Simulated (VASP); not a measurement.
The system is ZrBr3.

```
Zr Br
1.0
     5.24663    0.00000    0.00000
     0.00000    5.24663    0.00000
     0.00000    0.00000    5.24663
Zr Br
1 3
Direct
  0.00000 0.00000 0.00000
  0.50000 0.00000 0.00000
  0.00000 0.50000 0.00000
  0.00000 0.00000 0.50000
```

The cell was built by a generator and needn't be a form met in nature.

```yaml
Program: VASP 6.6.1
Task: relaxation of cell and atoms
Functional: PBE
Potentials_or_basis: VASP PAW PBE potentials, release 64 (Zr_sv, Br)
Cutoff: 520 eV
k_mesh: 3 × 3 × 3
Occupations: gaussian, width 0.15 eV
Spin: no spin polarisation
```

At the start: pressure 2.4 GPa; volume 36.11 Å³/atom.

Task: Where does the relaxation end?

Result: Over 3 steps the energy falls by 13.8 meV/atom and the volume is 38.08 Å³/atom (+5.5 %); space group Pm-3m (No. 221, to 0.05 Å).

The path:
```tsv
step	energy change (eV)	largest force (eV/Å)	pressure (GPa)	volume (Å³)
1	0.0000	0.0000	2.39	144.42
2	-0.0455	0.0000	-0.82	155.95
3	-0.0551	0.0000	-0.04	152.31
```

Final structure:
```
CELL_PARAMETERS angstrom
5.34044 0.00000 0.00000
0.00000 5.34044 0.00000
0.00000 0.00000 5.34044
ATOMIC_POSITIONS crystal
Zr 0.00000 0.00000 0.00000
Br 0.50000 0.00000 0.00000
Br 0.00000 0.50000 0.00000
Br 0.00000 0.00000 0.50000
```

Caveat: the k mesh is coarse (spacing up to 0.40 Å⁻¹), so the values aren't converged; an odd number of electrons without spin polarisation forces a metal; a magnetic or distorted state may lie lower.

Time and hardware: the PBE cell relaxation behind this (4 atoms in its input) needed 33 s on one MPI rank of Intel Xeon Platinum 8259CL (Skylake/Cascade Lake). Command: `mpirun -np 1 vasp_std > vasp.out`. The host was shared with other jobs.
